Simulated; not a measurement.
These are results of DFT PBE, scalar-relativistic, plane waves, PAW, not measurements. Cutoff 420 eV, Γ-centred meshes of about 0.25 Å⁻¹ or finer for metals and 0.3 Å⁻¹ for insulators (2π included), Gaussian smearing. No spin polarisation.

Structures of BaGa2H2, relaxed with PBE:

A.

```cif
data_structure
_symmetry_space_group_name_H-M 'I4mm'
_symmetry_Int_Tables_number 107
_cell_length_a 4.2684
_cell_length_b 4.2684
_cell_length_c 11.5635
_cell_angle_alpha 90.000
_cell_angle_beta 90.000
_cell_angle_gamma 90.000
_cell_volume 210.68
loop_
_atom_site_label
_atom_site_type_symbol
_atom_site_symmetry_multiplicity
_atom_site_Wyckoff_symbol
_atom_site_fract_x
_atom_site_fract_y
_atom_site_fract_z
_atom_site_occupancy
Ba1 Ba 2 a 0.50000 0.50000 0.05715 1
Ga1 Ga 4 b 0.00000 0.50000 0.28910 1
H1 H 4 b 0.00000 0.50000 0.43731 1
```

B.

```cif
data_structure
_symmetry_space_group_name_H-M 'P-3m1'
_symmetry_Int_Tables_number 164
_cell_length_a 4.5525
_cell_length_b 4.5525
_cell_length_c 4.9428
_cell_angle_alpha 90.000
_cell_angle_beta 90.000
_cell_angle_gamma 120.000
_cell_volume 88.72
loop_
_atom_site_label
_atom_site_type_symbol
_atom_site_symmetry_multiplicity
_atom_site_Wyckoff_symbol
_atom_site_fract_x
_atom_site_fract_y
_atom_site_fract_z
_atom_site_occupancy
Ba1 Ba 1 b 0.00000 0.00000 0.50000 1
Ga1 Ga 2 d 0.66667 0.33333 0.02988 1
H1 H 2 d 0.66667 0.33333 0.37402 1
```

C.

```cif
data_structure
_symmetry_space_group_name_H-M 'Cmmm'
_symmetry_Int_Tables_number 65
_cell_length_a 5.6035
_cell_length_b 8.8305
_cell_length_c 4.0086
_cell_angle_alpha 90.000
_cell_angle_beta 90.000
_cell_angle_gamma 90.000
_cell_volume 198.35
loop_
_atom_site_label
_atom_site_type_symbol
_atom_site_symmetry_multiplicity
_atom_site_Wyckoff_symbol
_atom_site_fract_x
_atom_site_fract_y
_atom_site_fract_z
_atom_site_occupancy
Ba1 Ba 2 d 0.00000 0.00000 0.50000 1
Ga1 Ga 4 i 0.50000 0.82798 0.00000 1
H1 H 4 g 0.69907 0.00000 0.00000 1
```

With PBE the energies per atom relative to A are: B −277 meV, C +33 meV.

**Question.** What do the differences become with r2SCAN (500 eV) at these PBE geometries?

**Answer.** The order stays B < A < C.

| cell | group | coarse PBE screen (meV/atom, to 10) | PBE, fine mesh (meV/atom) | r2SCAN at the PBE cell (meV/atom) | r2SCAN pressure (GPa) | gap PBE (eV) | gap r2SCAN (eV) |
| --- | --- | --- | --- | --- | --- | --- | --- |
| A | I4mm | 0 | 0 | 0 | -0.8 | 0.00 | 0.00 |
| B | P-3m1 | -270 | -277 | -340 | -1.0 | 0.00 | 0.00 |
| C | Cmmm | 30 | 33 | 46 | -0.8 | 0.00 | 0.00 |

Energies count from A, gaps are read on the mesh, and pressure is positive in compression.

With hydrogen, zero-point motion can shift such differences by 10 meV/atom or more. With atoms moved at random, B came back. A and C had no clear such test and can be saddle points.

Wall-clock times, where recorded: r2SCAN single point (3 runs, 5 atoms), 26 to 53 s each on one thread; PBE cell relaxation (3 runs, 5 atoms), 63 s to 2.5 min each on one thread; PBE phonon run, 7.7 min on 3 threads. They ran on Arm Neoverse V2. Launch command of the longest: `dft run input.yaml --threads 3 --pin off --max-ram 7680MiB --backend cpu --events-out ev --progress --plain --runs-dir out`. Each time covers all that its run computed. The hosts were shared, so the times are rough. The program was a development build.
